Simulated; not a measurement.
Two states of GdScO2

```
CELL_PARAMETERS angstrom
6.05069 0.00000 0.00000
-0.74712 -3.15075 0.00000
0.00000 0.00000 14.72092
ATOMIC_POSITIONS crystal
Sc 0.95203 0.40981 0.16301
Gd 0.46079 0.66960 0.04737
O 0.67998 0.28714 0.01171
O 0.23808 0.11855 0.12479
```

Method: r2SCAN, with U_eff = 6.87 eV on Gd f (atomic projectors); PAW, plane waves to 500 eV, 3×6×1 (shifted by 0, 0.5, 0 steps) mesh, fermi-dirac occupations (width 0.1 eV), atoms fixed.

State A: Sc1 down, Gd2 down (collinear spin). State B: Gd2 down (collinear spin).

Compare the two self-consistent states.

State B is lower by 41.4 meV an atom at zero smearing; in free energy at this smearing B lies -33.0 meV an atom from A.

| state | free energy (meV/atom) | largest moment in a small sphere (μB) | net moment (μB/cell) | gap on mesh (eV) | pressure (GPa) | largest force (eV/Å) |
| --- | --- | --- | --- | --- | --- | --- |
| A | 33.0 | 6.83 | 8.02 | metal | -1.6 | 2.19 |
| B | 0.0 | 6.83 | 7.00 | 0.78 | -1.6 | 2.25 |

Origin: a slab in vacuum, so it need not be a known compound. Caveats: the exchange-correlation potential is rough where the density is thin; an odd or shifted mesh can miss the band edges, so this level's true gap may be smaller; atoms or cell far from equilibrium; stress is the mean over slab and vacuum; another magnetic order, which this cell may not hold, can open a gap; the k mesh is coarse if the cell is a metal.

Of two timed runs behind this (inputs of 4 atoms), the shorter took 2.9 min of wall time and the longer 3.7 min, on one thread (processor not recorded). The program was a development build.
